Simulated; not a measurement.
The elements of this relaxed trial crystal are hidden behind letters.

```
lattice vectors (Å)
  -2.6416    2.6416    5.2372
   2.6416   -2.6416    5.2372
   2.6416    2.6416   -5.2372
fractional positions
X 0.2500 0.7500 0.5000
X 0.7500 0.2500 0.5000
X 0.5000 0.5000 0.0000
Z 0.0000 0.0000 0.0000
Q 0.1048 0.1048 0.4375
Q 0.6673 0.6673 0.5625
Q 0.3327 0.8952 0.0000
Q 0.8952 0.3327 0.0000
```

These are results of DFT PBE, scalar-relativistic, plane waves, PAW, not measurements. Cutoff 420 eV, Γ-centred 8×8×8 mesh (8-atom cell), Gaussian smearing of 0.02 eV, no spin polarisation.

| Quantity | Value |
| --- | --- |
| Space group | I-42m (No. 121) |
| Conventional cell | a = 5.283 Å, c = 10.474 Å |
| Volume per atom | 18.27 Å³ |
| Density | 2.45 g/cm³ |
| Formation energy | −0.468 eV/atom |
| Gap on the 8×8×8 mesh of the 8-atom cell | 1.14 eV |

Energies are uncorrected and count from the elements' standard states at the same level.

Question: X is a p-block element of period 3, Z is a p-block element of period 2 and Q is a p-block element of period 3. Which elements are they?

Answer: X = Al, Z = B, Q = P, so the formula is Al3BP4. Density times volume gives a mean mass of 2.45 × 18.27/1.6605 = 27.0 u per atom, and this set has 27.0 u. Al on a site of symmetry -4 has 4 P at 2.36 Å; around B lie 4 P at 2.02 Å; around P lie 1 B at 2.02 Å and 3 Al at 2.36–2.42 Å; 1 more site not described. Other sets within the hints have nearly the same mass, so mass alone doesn't settle it; this one was computed.

Kohn–Sham gaps at this level usually fall short of measured ones. A later test with randomly moved atoms came back to the same energy, though modes that don't fit the test's cell weren't probed.

Cost: of two of the runs behind this (PBE cell relaxation; inputs of 8 atoms), the shorter took 23 s of wall time and the longer 32 s, on one thread of Intel Xeon 6975P-C (Granite Rapids). Launch command: `dft run input.yaml --threads 1 --pin off --max-ram 2560MiB --backend cpu --events-out ev --progress --plain --runs-dir out`. The hosts were shared with other jobs. The program was a development build.
